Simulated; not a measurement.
NaI, CsCl type, relaxed with r2SCAN, was run under altered settings. All numbers are computed, without spin polarisation but where a row says otherwise.

```yaml
crystal:
  lattice:
    - [4.04054, 0.00000, 0.00000]
    - [0.00000, 4.04054, 0.00000]
    - [0.00000, 0.00000, 4.04054]
  atoms:
    - { symbol: Na, position: [0.00000, 0.00000, 0.00000] }
    - { symbol: I, position: [0.50000, 0.50000, 0.50000] }
```

The base run's other keys:
```yaml
kpoints:
  mp_grid: { grid: [4, 4, 4] }
hamiltonian:
  xc: hse06
scf:
  occupations: { method: fixed }
  n_extra_bands: 4
```

It takes 10 iterations with 1309 plane waves at 420 eV and 10 k points, and leaves a mean stress of +0.20 GPa. The gap over this mesh is 3.243 eV. It ran on 4 threads of Arm Neoverse V1, on a shared host.

Outcomes, with energy and stress as changes against the base:
```
                                    setting    outcome  ΔF (meV/atom)  Δ mean stress (GPa)  gap on the mesh (eV)  iterations  wall time
     PBE hybrid, exx coeff -0.2, unscreened    refused              –                    –                     –           –     0.01 s
      PBE hybrid, exx coeff 0.3, unscreened  converged              –                 -0.1                 4.244          11      6.9 s
   PBE hybrid, exx coeff 0.4, omega 0.5 1/Å  converged              –                  0.0                 3.067          11      7.4 s
PBE hybrid, exx coeff 0.1, omega 0.2078 1/Å  converged              –                 +0.2                 2.663           9      6.8 s
         scf.occupations: fermi_dirac 0.001  converged            0.0                  0.0                 3.242          10      6.9 s
```
A dash marks a value that wasn't obtained or can't be compared. Stress is positive in compression. The base took 6.9 s.

- PBE hybrid, exx coeff -0.2, unscreened. It is rejected at once. Error: invalid value for `hamiltonian.xc.exx.coeff`: must be finite and in (0, 1]; got -0.2
- PBE hybrid, exx coeff 0.3, unscreened. That is 30 % exact exchange, at all ranges, against HSE06's 25 % screened at 0.208 1/Å. The mean stress moves by -0.1 GPa and the gap on the mesh by +1.002 eV (to 4.244). Totals of different functionals aren't comparable.
- PBE hybrid, exx coeff 0.4, omega 0.5 1/Å. That is 40 % exact exchange, screened with ω = 0.5 1/Å, against HSE06's 25 % screened at 0.208 1/Å. The mean stress moves by 0.0 GPa and the gap on the mesh by -0.176 eV (to 3.067). Totals of different functionals aren't comparable.
- PBE hybrid, exx coeff 0.1, omega 0.2078 1/Å. That is 10 % exact exchange, screened with ω = 0.2078 1/Å, against HSE06's 25 % screened at 0.208 1/Å. The mean stress moves by +0.2 GPa and the gap on the mesh by -0.580 eV (to 2.663). Totals of different functionals aren't comparable.

Within 1 meV an atom, 0.1 GPa and 0.005 eV of the base stay: scf.occupations: fermi_dirac 0.001.

Spin-orbit coupling is left out, which matters wherever the heavy atoms make up the band edges.

The program warns that its thresholds are loose for a hybrid's stress.

The meshes of the hybrids are coarse, so their gaps aren't converged to the digits shown.
